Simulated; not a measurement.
Computed with an electronic-structure code, DFT PBE, scalar-relativistic, plane waves, PAW. Settings: cutoff 420 eV, Γ-centred meshes spaced at most about 0.3 Å⁻¹, and about 0.25 Å⁻¹ or finer for metals (2π included), Gaussian smearing. Cells run with spin keep no moment; the others have no spin polarisation.

All energies are static (0 K, no zero-point motion).

Problem. Which of these relaxed structures of Ti3NO2 is the lowest in energy?
A.

```cif
data_structure
_symmetry_space_group_name_H-M 'P2_1/m'
_symmetry_Int_Tables_number 11
_cell_length_a 5.2288
_cell_length_b 2.9680
_cell_length_c 7.6012
_cell_angle_alpha 90.000
_cell_angle_beta 91.378
_cell_angle_gamma 90.000
_cell_volume 117.93
loop_
_atom_site_label
_atom_site_type_symbol
_atom_site_symmetry_multiplicity
_atom_site_Wyckoff_symbol
_atom_site_fract_x
_atom_site_fract_y
_atom_site_fract_z
_atom_site_occupancy
Ti1 Ti 2 e 0.08357 0.75000 0.34890 1
Ti2 Ti 2 e 0.57286 0.25000 0.35339 1
Ti3 Ti 2 e 0.21300 0.25000 0.00684 1
N1 N 2 e 0.24569 0.25000 0.50325 1
O1 O 2 e 0.89324 0.25000 0.17948 1
O2 O 2 e 0.42261 0.75000 0.15940 1
```

B.

```cif
data_structure
_symmetry_space_group_name_H-M 'P-62m'
_symmetry_Int_Tables_number 189
_cell_length_a 4.9488
_cell_length_b 4.9488
_cell_length_c 2.7689
_cell_angle_alpha 90.000
_cell_angle_beta 90.000
_cell_angle_gamma 120.000
_cell_volume 58.73
loop_
_atom_site_label
_atom_site_type_symbol
_atom_site_symmetry_multiplicity
_atom_site_Wyckoff_symbol
_atom_site_fract_x
_atom_site_fract_y
_atom_site_fract_z
_atom_site_occupancy
Ti1 Ti 3 f 0.00000 0.67359 0.00000 1
N1 N 1 b 0.00000 0.00000 0.50000 1
O1 O 2 d 0.66667 0.33333 0.50000 1
```

C.

```cif
data_structure
_symmetry_space_group_name_H-M 'P-6m2'
_symmetry_Int_Tables_number 187
_cell_length_a 2.8573
_cell_length_b 2.8573
_cell_length_c 8.3237
_cell_angle_alpha 90.000
_cell_angle_beta 90.000
_cell_angle_gamma 120.000
_cell_volume 58.85
loop_
_atom_site_label
_atom_site_type_symbol
_atom_site_symmetry_multiplicity
_atom_site_Wyckoff_symbol
_atom_site_fract_x
_atom_site_fract_y
_atom_site_fract_z
_atom_site_occupancy
Ti1 Ti 2 i 0.66667 0.33333 0.84064 1
Ti2 Ti 1 f 0.66667 0.33333 0.50000 1
N1 N 1 a 0.00000 0.00000 0.00000 1
O1 O 2 g 0.00000 0.00000 0.33371 1
```

Solution. A. The next of these, B, lies 42 meV/atom higher. Forms: A P2_1/m; B P-62m; C P-6m2. Counting N or O atoms around Ti (for each partner element, those within 1.25 times its shortest distance or 1.15 times the sum of covalent radii, where it is the nearest in units of that sum or under 1.3): A has Ti 6; B has Ti 6; C has Ti 6. Origin: A, invented, then shaken at random and relaxed again; B and C, invented.

For metals, differences of a few meV/atom aren't resolved. In P-62m an odd number of electrons in the primitive cell allows no gap without spin; a larger cell or a magnetic state could open one. A magnetic state wasn't ruled out in cells without spin, among them P2_1/m. Cells relaxed within their symmetry can be saddle points. Some types were kept out of the candidates beforehand, so the set may lack a known form.
